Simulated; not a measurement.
Theory: DFT PBE, scalar-relativistic, plane waves, PAW. All cells share a 420 eV cutoff and Γ-centred k meshes spaced at most about 0.3 Å⁻¹ (about 0.25 or finer for metals, 2π included). No spin polarisation.

These are static total energies at zero pressure.

Question: Which of these relaxed structures of YTl₄P is the lowest in energy?
A.

Space group R3m:H (No. 160). a = 6.163 Å, b = 6.163 Å, c = 15.089 Å, α = 90.00°, β = 90.00°, γ = 120.00°
| atom | site | symmetry | x | y | z |
| --- | --- | --- | --- | --- | --- |
| Y | 3a | 3m | 0.3333 | 0.6667 | 0.6591 |
| Tl | 9b | .m | 0.4992 | 0.5008 | 0.1249 |
| Tl | 3a | 3m | 0.3333 | 0.6667 | 0.9155 |
| P | 3a | 3m | 0.3333 | 0.6667 | 0.3007 |

B.

Space group P6/mmm (No. 191). a = 5.783 Å, b = 5.783 Å, c = 5.955 Å, α = 90.00°, β = 90.00°, γ = 120.00°
| atom | site | symmetry | x | y | z |
| --- | --- | --- | --- | --- | --- |
| Y | 1b | 6/mmm | 0.0000 | 0.0000 | 0.5000 |
| Tl | 2d | -6m2 | 0.3333 | 0.6667 | 0.5000 |
| Tl | 2c | -6m2 | 0.3333 | 0.6667 | 0.0000 |
| P | 1a | 6/mmm | 0.0000 | 0.0000 | 0.0000 |

C.

Space group P-6m2 (No. 187). a = 6.595 Å, b = 6.595 Å, c = 5.451 Å, α = 90.00°, β = 90.00°, γ = 120.00°
```tsv
atom	site	symmetry	x	y	z
Y	1a	-6m2	0.0000	0.0000	0.0000
Tl	3j	mm2	0.5039	0.4961	0.0000
Tl	1d	-6m2	0.3333	0.6667	0.5000
P	1b	-6m2	0.0000	0.0000	0.5000
```

D.

Space group P1 (No. 1). a = 5.469 Å, b = 6.214 Å, c = 6.232 Å, α = 71.37°, β = 64.99°, γ = 65.08°
| atom | site | symmetry | x | y | z |
| --- | --- | --- | --- | --- | --- |
| Y | 1a | 1 | 0.4679 | 0.9907 | 0.0068 |
| Tl | 1a | 1 | 0.6193 | 0.4951 | 0.8014 |
| Tl | 1a | 1 | 0.4341 | 0.2018 | 0.4613 |
| Tl | 1a | 1 | 0.0784 | 0.8129 | 0.5450 |
| Tl | 1a | 1 | 0.9378 | 0.4961 | 0.1827 |
| P | 1a | 1 | 0.9625 | 0.0033 | 0.0028 |

E.

Space group P6/mmm (No. 191). a = 5.683 Å, b = 5.683 Å, c = 5.926 Å, α = 90.00°, β = 90.00°, γ = 120.00°
```tsv
atom	site	symmetry	x	y	z
Y	1b	6/mmm	0.0000	0.0000	0.5000
Tl	4h	3m.	0.3333	0.6667	0.7532
P	1a	6/mmm	0.0000	0.0000	0.0000
```

Answer: D. The next of these, B, lies 180 meV/atom higher. Counting Tl or Y atoms around P (for each partner element, those within 1.25 times its shortest distance or 1.15 times the sum of covalent radii, where it is the nearest in units of that sum or under 1.3; a plus sign parts groups by distance over the sum of covalent radii; the shortest distance is added where it exceeds 1.18 times the sum of covalent radii): D has P 2+8; B has P 2; E has P 2; C has P 2; A has P 9+3 from 3.0 Å. Origin: A, B, C and E, invented; D, invented, then shaken at random and relaxed again.

For metals, differences of a few meV/atom aren't resolved. Spin–orbit coupling, which can matter for Tl, is left out. Cells relaxed within their symmetry can be saddle points. Some structure types and database cells were kept out of the candidates from the start, so a known form may be missing.
